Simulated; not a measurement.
The elements of this relaxed trial crystal are hidden behind letters.

```
lattice vectors (Å)
   4.3288    2.4992    2.6842
  -4.3288    2.4992    2.6842
   0.0000   -4.9984    2.6842
fractional positions
X 0.7783 0.6433 0.0767
X 0.0767 0.7783 0.6433
X 0.3567 0.9233 0.2217
X 0.9233 0.2217 0.3567
X 0.2217 0.3567 0.9233
X 0.6433 0.0767 0.7783
X 0.5000 0.5000 0.5000
Z 0.0000 0.0000 0.0000
```

Level of theory: DFT PBE, scalar-relativistic, plane waves, PAW. The final run on the 8-atom cell used 420 eV, a Γ-centred 6×6×6 mesh, 0.10 eV smearing and no spin polarisation.

```
Space group                              : R-3 (No. 148)
Conventional cell                        : a = 8.658 Å, c = 8.052 Å
Volume per atom                          : 21.78 Å³
Density                                  : 6.19 g/cm³
Formation energy                         : −0.03 eV/atom
Gap on the 6×6×6 mesh of the 8-atom cell : 0 eV (a metal)
```

Energies are uncorrected and count from the elements' standard states at the same level.

Task: X is a d-block element of period 5 and Z is a p-block element of period 2. Which elements are they?

Result: X = Zr, Z = B, so the formula is Zr7B. Density times volume gives a mean mass of 6.19 × 21.78/1.6605 = 81.2 u per atom, and this set has 81.2 u. Zr on a site of symmetry 1 has 1 B at 2.34 Å and 12 Zr at 3.21–3.37 Å; around Zr on a site of symmetry -3 lie 12 Zr at 3.22–3.30 Å; around B lie 6 Zr at 2.34 Å. Other sets within the hints have nearly the same mass, so mass alone doesn't settle it; this one was computed.

A structure relaxed within its symmetry needn't be a true minimum. Another cell of the same search, in P-3m1, lies 29 meV/atom lower, so this cell isn't the stable form at this level.

Wall time of the runs with 8 atoms in the input, where recorded: PBE single point, 21 s; PBE cell relaxation (3 runs), 22 s to 2.9 min each. They ran on one thread of Intel Xeon at 2.7 GHz. Launch command: `dft run input.yaml --threads 1 --pin off --max-ram 2560MiB --backend cpu --events-out ev --progress --plain --runs-dir out`. This isn't a like-for-like benchmark. The hosts were shared, so the times are rough. The program was a development build.
